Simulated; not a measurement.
## Zn started on a S site in zincblende ZnS, 64 atoms, charge 0

All numbers come from an electronic-structure code (PAW, plane waves, no spin–orbit coupling) at the single k point (¼, ¼, ¼) without its symmetry partners. The atoms were relaxed with PBEsol in a fixed cell; other functionals are single points on those atoms unless said otherwise. The valence top and gap of the host come from its small cell on a dense mesh, with the band extrema sought between the mesh points, lined up by the mean potential, PBEsol gap 2.09 eV, HSE06 gap 3.46 eV, r²SCAN gap 2.79 eV.

Relaxed structure:

```
CELL_PARAMETERS angstrom
10.71254 0.00000 0.00000
0.00000 10.71254 0.00000
0.00000 0.00000 10.71254
ATOMIC_POSITIONS crystal
Zn 0.99722 0.00212 0.00159
Zn 0.99888 0.00480 0.49644
Zn 0.99895 0.49707 0.00434
Zn 0.00812 0.49442 0.49398
Zn 0.50235 0.99969 0.99915
Zn 0.50722 0.99544 0.49746
Zn 0.50726 0.49822 0.99485
Zn 0.46371 0.50057 0.49998
Zn 0.60174 0.62068 0.62022
Zn 0.25210 0.24884 0.99970
Zn 0.24870 0.24172 0.49610
Zn 0.25082 0.75177 0.00689
Zn 0.24338 0.75135 0.49607
Zn 0.74498 0.25745 0.99326
Zn 0.74555 0.25409 0.49940
Zn 0.74725 0.75009 0.99864
Zn 0.78705 0.72023 0.53762
Zn 0.25205 0.00031 0.24827
Zn 0.25083 0.00745 0.75122
Zn 0.24883 0.49668 0.24121
Zn 0.24337 0.49660 0.75077
Zn 0.74474 0.99371 0.25692
Zn 0.74716 0.99909 0.74956
Zn 0.74545 0.49997 0.25362
Zn 0.78615 0.53678 0.72099
Zn 0.99635 0.24829 0.24776
Zn 0.99790 0.24768 0.75149
Zn 0.99781 0.75201 0.24728
Zn 0.01038 0.75671 0.75627
Zn 0.50229 0.25128 0.25067
Zn 0.50623 0.25727 0.75076
Zn 0.50628 0.75158 0.25677
Zn 0.46794 0.75601 0.75539
S 0.12523 0.12513 0.12452
S 0.12249 0.12483 0.62466
S 0.12254 0.62525 0.12440
S 0.12373 0.62502 0.62448
S 0.62709 0.12506 0.12441
S 0.62445 0.12555 0.62460
S 0.62444 0.62520 0.12507
S 0.37958 0.37428 0.12056
S 0.36273 0.36530 0.62819
S 0.38051 0.87474 0.12742
S 0.36661 0.88065 0.61878
S 0.86962 0.37482 0.12636
S 0.88107 0.37248 0.62002
S 0.87055 0.87615 0.12414
S 0.88597 0.88236 0.63181
S 0.37950 0.12125 0.37364
S 0.38060 0.12802 0.87412
S 0.36281 0.62883 0.36475
S 0.36658 0.61935 0.88006
S 0.86960 0.12683 0.37419
S 0.87053 0.12463 0.87557
S 0.88105 0.62048 0.37205
S 0.88599 0.63229 0.88190
S 0.12904 0.36920 0.36862
S 0.12121 0.37161 0.87796
S 0.12122 0.87849 0.37105
S 0.13189 0.88130 0.88073
S 0.61595 0.38295 0.38247
S 0.63619 0.39242 0.85793
S 0.63609 0.85862 0.39184
S 0.61937 0.86724 0.86674
```

Chemical potentials μ are those of reference phases of the elements at zero temperature by the same functional (the usual solids, diamond for C, grey Sn, and the molecules H2, N2, O2, F2, Cl2, Br2 and S8).

```
functional  E(defect) − E(host) − Σ nμ + q·E_VBM (eV)  monopole (eV)  alignment (eV)  formation energy at E_F = VBM (eV)  moment (μB)            wall time, shared host
    PBEsol                                       4.91           0.00            0.00                                4.91  0 (no spin)  22 s on NVIDIA H100 (relaxation)
```

**Question.** Estimate the formation energy and moment that HSE06 gives on these atoms.

**Answer.** 5.44 eV at E_F = VBM, moment 0 (no spin). r²SCAN gives 5.32 eV.

HSE06 one-electron levels near the gap (the ten most localised at most), from the host's valence top:

```
level (eV)  spin  filling  atoms sharing it  element of the atom with most weight
     -0.23  both     2.00              43.5                                spread
     -0.20  both     2.00              42.9                                spread
      1.43  both     2.00               9.8                                    Zn
      3.03  both     0.00               7.7                                    Zn
      3.63  both     0.00               7.6                                    Zn
```

r²SCAN one-electron levels near the gap (the ten most localised at most), from the host's valence top:

```
level (eV)  spin  filling  atoms sharing it  element of the atom with most weight
     -0.22  both     2.00              45.5                                spread
     -0.19  both     2.00              44.8                                spread
      1.17  both     2.00              10.3                                    Zn
      2.35  both     0.00               7.8                                    Zn
      2.92  both     0.00               7.6                                    Zn
```

All elements are taken at their own reference at once; growth conditions shift these energies, within the limits that competing phases set.

One k point and a cell of this size can leave errors of several tenths of an eV in such numbers.
